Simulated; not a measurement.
**What a trial cell of ZnH₂O₂ relaxes into**

Level of theory: DFT PBE, scalar-relativistic, plane waves, PAW. Cutoff 420 eV, Γ-centred k mesh, Gaussian smearing, no spin polarisation in the final step.

ZnH₂O₂ was placed on the sites of a reported LiCu2P2 cell (I4/mmm, No. 139), with Zn in place of Li, H in place of Cu, O in place of P, at a guessed volume.

```
CELL_PARAMETERS angstrom
-1.73625 1.73625 4.26580
1.73625 -1.73625 4.26580
1.73625 1.73625 -4.26580
ATOMIC_POSITIONS crystal
Zn 0.00000 0.00000 0.00000
H 0.75000 0.25000 0.50000
H 0.25000 0.75000 0.50000
O 0.38800 0.38800 0.00000
O 0.61200 0.61200 0.00000
```

Cell and atoms relax at zero pressure; the relaxation can't lower the symmetry of the start. After a coarse first stage the cell is made exact in the group found at 0.06 Å.

Formation energies are uncorrected and refer to the elements' standard structures at the same level (H₂, O₂ as molecules).

Task: What does it relax into?

Result: It keeps I4/mmm (No. 139). The result has the ThCr2Si2 structure. Conventional cell: a = 2.644 Å, c = 8.941 Å. Zn is coordinated by 8 O at 2.29 Å and 8 H at 2.60 Å (next Zn at 2.64 Å); H is coordinated by 4 O at 1.60 Å and 4 H at 1.87 Å; around O lie 4 H at 1.60 Å.

```cif
data_structure
_symmetry_space_group_name_H-M 'I4/mmm'
_symmetry_Int_Tables_number 139
_cell_length_a 2.6444
_cell_length_b 2.6444
_cell_length_c 8.9411
_cell_angle_alpha 90.000
_cell_angle_beta 90.000
_cell_angle_gamma 90.000
_cell_volume 62.52
loop_
_atom_site_label
_atom_site_type_symbol
_atom_site_symmetry_multiplicity
_atom_site_Wyckoff_symbol
_atom_site_fract_x
_atom_site_fract_y
_atom_site_fract_z
_atom_site_occupancy
Zn1 Zn 2 a 0.00000 0.00000 0.00000 1
H1 H 4 d 0.00000 0.50000 0.25000 1
O1 O 4 e 0.00000 0.00000 0.35144 1
```

Task: What are its volume, energy, density and gap?

Result: The volume per atom is 6.25 Å³. The density is 5.28 g/cm³ and the energy over the elements is -0.150 eV/atom. The gap on the 14×14×14 mesh is 0.69 eV.

The final run used a 14×14×14 mesh on its 5-atom cell and 0.02 eV smearing. A structure relaxed within its symmetry needn't be a true minimum.

Cost: 3 runs of about 1.1 core-minutes in all, on Intel Xeon Platinum 8488C (Sapphire Rapids) (shared hosts).